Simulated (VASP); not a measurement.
# TiTe (F-43m) in VASP: settings compared

Aim: see how the results for TiTe move with the level of theory and the settings. Levels: PBE, PBEsol. Tasks: single point, atomic charges.

Program: VASP 6.6.1. These are calculated values, not measurements. Logs are shortened: lines on timing, memory, paths and dates and some standing lists are left out, and cuts for length are marked.

**1. Starting point**

It takes space group F-43m (No. 216, cubic). The conventional cell has a = 6.621 Å, b = 6.621 Å, c = 6.621 Å, α = 90.00°, β = 90.00°, γ = 90.00°. Ti (site symmetry -43m) is surrounded by 4 Te at 2.87 Å. Te (site symmetry -43m) is surrounded by 4 Ti at 2.87 Å.

The cell comes from a database or a generator and needn't be the stable form of this composition.

**2. Single point, PBE, collinear spin, ferromagnetic start**

INCAR

```
SYSTEM = TiTe
PREC = Accurate
ENCUT = 520
EDIFF = 1E-6
ISMEAR = 0
SIGMA = 0.05
LREAL = .FALSE.
LASPH = .TRUE.
NELM = 60
ALGO = Normal
ISIF = 2
LWAVE = .FALSE.
LCHARG = .TRUE.
ISPIN = 2
MAGMOM = 1 0
LORBIT = 11
NUPDOWN = 0
LMAXMIX = 4
GGA = PE
LELF = .TRUE.
LVHAR = .TRUE.
NBANDS = 20
```

KPOINTS

```
Automatic mesh
0
G
  5 5 5
  0 0 0
```

POSCAR

```
TiTe
1.0
    0.0000000000      3.3105989600      3.3105989600
    3.3105989600      0.0000000000      3.3105989600
    3.3105989600      3.3105989600      0.0000000000
Ti Te
1 1
Direct
    0.0000000000      0.0000000000      0.0000000000
    0.2500000000      0.2500000000      0.2500000000
```

Potentials or basis: VASP PAW PBE potentials, release 64 (Ti_sv, Te).

Command:

```console
> cat potpaw_PBE.64/Ti_sv/POTCAR potpaw_PBE.64/Te/POTCAR > POTCAR
> mpirun -np 1 vasp_std > vasp.out
```

OUTCAR:

```text
SYSTEM = TiTe
   PREC = Accurate
   ENCUT = 520
   EDIFF = 1E-6
   ISMEAR = 0
   LREAL = .FALSE.
   LASPH = .TRUE.
   NELM = 60
   ISIF = 2
   ISPIN = 2
   LORBIT = 11
   NUPDOWN = 0
   GGA = PE

 ion  position               nearest neighbor table
   1  0.000  0.000  0.000-   2 2.87   2 2.87   2 2.87   2 2.87
   2  0.250  0.250  0.250-   1 2.87   1 2.87   1 2.87   1 2.87

  LATTYP: Found a face centered cubic cell.
 ALAT       =     6.6211979200

  Lattice vectors:

 A1 = (   0.0000000000,   3.3105989600,   3.3105989600)
 A2 = (   3.3105989600,   0.0000000000,   3.3105989600)
 A3 = (   3.3105989600,   3.3105989600,   0.0000000000)

Analysis of symmetry for initial positions (statically):
=====================================================================
 Subroutine PRICEL returns:
 Original cell was already a primitive cell.

 Routine SETGRP: Setting up the symmetry group for a
 face centered cubic supercell.

 Subroutine GETGRP returns: Found 24 space group operations
 (whereof 24 operations were pure point group operations)
 out of a pool of 48 trial point group operations.

The static configuration has the point symmetry T_d .

Analysis of symmetry for dynamics (positions and initial velocities):
=====================================================================
 Subroutine PRICEL returns:
 Original cell was already a primitive cell.

 Routine SETGRP: Setting up the symmetry group for a
 face centered cubic supercell.

 Subroutine GETGRP returns: Found 24 space group operations
 (whereof 24 operations were pure point group operations)
 out of a pool of 48 trial point group operations.

The dynamic configuration has the point symmetry T_d .

Analysis of structural, dynamic, and magnetic symmetry:
=====================================================================
 Subroutine PRICEL returns:
 Original cell was already a primitive cell.

 Routine SETGRP: Setting up the symmetry group for a
 face centered cubic supercell.

 Subroutine GETGRP returns: Found 24 space group operations
 (whereof 24 operations were pure point group operations)
 out of a pool of 48 trial point group operations.

The overall configuration has the point symmetry T_d .

 Subroutine INISYM returns: Found 24 space group operations
 (whereof 24 operations are pure point group operations),
 and found     1 'primitive' translations

----------------------------------------------------------------------------------------

[... 101 lines left out ...]
   LORBIT       =     11    0 simple, 1 ext, 2 COOP (PROOUT), +10 PAW based schemes
   GGA     = PE    functional components
   LHFCALC =     F    Hartree Fock is set to
   AEXX    =    0.0000 exact exchange contribution
   IVDW    =     0    specifies the selected vdW correction
   LEPSILON=     F    determine dielectric tensor
   LRPA    =     F    only Hartree local field effects (RPA)
 spin polarized calculation
 Gauss-broadening in eV      SIGMA  =   0.05
  energy-cutoff  :      520.00
  volume of cell :       72.57
 maximum number of plane-waves:      1980
   NGX = 17   NGY = 17   NGZ = 17

 number of electron      17.9999997 magnetization       0.0017445

 number of electron      17.9999997 magnetization      -0.0000809

 Free energy of the ion-electron system (eV)
  ---------------------------------------------------
  ext. energy  EPLUGINS =         0.00000000
  ---------------------------------------------------
  free energy    TOTEN  =       -10.82103441 eV

  energy without entropy =      -10.81449534  energy(sigma->0) =      -10.81776488

 E-fermi :   4.2682     XC(G=0):  -8.2903

 val. band max:        4.2489483141   @ k =  -0.4000   0.4000   0.2000
 cond. band min:       4.3287109510   @ k =   0.2000   0.0000   0.0000
 fundamental gap:      0.0797626369
 Fermi energy:         4.2682618613

 spin component 1

 k-point     1 :       0.0000    0.0000    0.0000
  band No.  band energies     occupation
      1     -53.5539      1.00000
      2     -29.8237      1.00000
      3     -29.8237      1.00000
      4     -29.8237      1.00000
      5      -7.6096      1.00000
      6       1.3245      1.00000
[... 206 lines left out ...]
      6       0.2049      1.00000
[... 12 lines left out ...]
     19      13.6234      0.00000
     20      14.9899      0.00000
 Fermi energy:         4.2681845063

 spin component 2

 k-point     1 :       0.0000    0.0000    0.0000
  band No.  band energies     occupation
      1     -53.5541      1.00000
      2     -29.8238      1.00000
      3     -29.8238      1.00000
      4     -29.8238      1.00000
      5      -7.6096      1.00000
      6       1.3244      1.00000
[... 219 lines left out ...]
     19      13.6234      0.00000
     20      14.9899      0.00000

------------------------ aborting loop because EDIFF is reached ----------------------------------------

  FORCE on cell =-STRESS in cart. coord.  units (eV):
  Direction    XX          YY          ZZ          XY          YZ          ZX
  --------------------------------------------------------------------------------------
  -------------------------------------------------------------------------------------
  Total       -2.8781461     -2.8781461     -2.8781461      0.0000000      0.0000000      0.0000000
  in kB      -63.5438755    -63.5438755    -63.5438755      0.0000000      0.0000000      0.0000000
  external PRESSURE =     -63.5438755 kB  Pullay stress =       0.0000000 kB

 VOLUME and BASIS-vectors are now :
 -----------------------------------------------------------------------------
  energy-cutoff  :      520.00
  volume of cell :       72.57
      direct lattice vectors                 reciprocal lattice vectors
     0.000000000  3.310598960  3.310598960    -0.151030072  0.151030072  0.151030072
     3.310598960  0.000000000  3.310598960     0.151030072 -0.151030072  0.151030072
     3.310598960  3.310598960  0.000000000     0.151030072  0.151030072 -0.151030072

 POSITION                                       TOTAL-FORCE (eV/Angst)
 -----------------------------------------------------------------------------------
      0.00000      0.00000      0.00000         0.000000      0.000000      0.000000
      1.65530      1.65530      1.65530        -0.000000     -0.000000     -0.000000
 -----------------------------------------------------------------------------------
    total drift:                                0.000000      0.000000      0.000000

  FREE ENERGIE OF THE ION-ELECTRON SYSTEM (eV)
  ---------------------------------------------------
  free  energy   TOTEN  =       -10.8210344138 eV

  energy  without entropy=      -10.8144953419  energy(sigma->0) =      -10.81776488

 total charge

# of ion       s       p       d       tot
------------------------------------------
    1        2.138   6.029   1.899  10.066
    2        1.335   2.056   0.038   3.429
--------------------------------------------------
tot          3.473   8.086   1.936  13.495

 magnetization (x)

# of ion       s       p       d       tot
------------------------------------------
    1       -0.000   0.000  -0.000  -0.000
    2        0.000   0.000   0.000   0.000
--------------------------------------------------
tot         -0.000   0.000  -0.000  -0.000
```

stdout:

```text
POSCAR found type information on POSCAR TiTe
 POSCAR found :  2 types and       2 ions
 scaLAPACK will be used
 LDA part: xc-table for (Slater+PW92), standard interpolation
 POSCAR, INCAR and KPOINTS ok, starting setup
 FFT: planning ... GRIDC
 FFT: planning ... GRID_SOFT
 FFT: planning ... GRID
 WAVECAR not read
 entering main loop
```

Wall time 41 s (1 thread of Intel Xeon Platinum 8375C at 2.90GHz (Ice Lake), shared host); peak memory 0.24 GiB.

Results:

```
Free energy                                           : -10.8210 eV
Pressure                                              : -6.4 GPa
Net moment                                            : 0.00 μB per cell
Valence electrons inside the program's atomic spheres : Ti 10.07; Te 3.43
```

Caveat: the total moment is fixed, so each spin has its own Fermi level. Spin-orbit coupling is left out, which matters for the levels of Te.

**3. Atomic charges, PBEsol**

INCAR

```
PREC = Accurate
ENCUT = 520
EDIFF = 1E-6
ISMEAR = 0
SIGMA = 0.02
LREAL = False
LASPH = True
NELM = 100
ALGO = Normal
ISIF = 2
LWAVE = False
LCHARG = False
GGA = PS
LORBIT = 11
```

KPOINTS

```
Automatic mesh
0
Gamma
  7 7 7
```

POSCAR is that of step 2.

Potentials or basis: VASP PAW PBE potentials, release 64 (Ti_sv, Te).

Command:

```console
> cat potpaw_PBE.64/Ti_sv/POTCAR potpaw_PBE.64/Te/POTCAR > POTCAR
> mpirun -np 1 vasp_std > vasp.out
```

Run time: 16 s. Hardware: 1 thread of Intel Xeon Platinum 8559C (Emerald Rapids), shared host; peak memory 0.2 GiB.

Results (log left out):

| Property | Result |
| --- | --- |
| Free energy | -11.4309 eV |
| Pressure | -8.0 GPa |
| Band gap on the k mesh | none (metal or under the smearing width) |
| Valence electrons inside the program's atomic spheres | Ti 10.06; Te 3.42 |

Levels at points of the mesh, in eV from the Fermi level:
```csv
k point,band 6,band 7,band 8,band 9,band 10,band 11,band 12,band 13
"(0.00, 0.00, 0.00)",-2.92,-2.92,-2.92,0.09,0.09,0.86,2.24,2.24
```

Caveat: the PAW data sets were made with another functional, which shifts forces and pressure a little. Spin-orbit coupling is left out, which matters for the levels of Te.
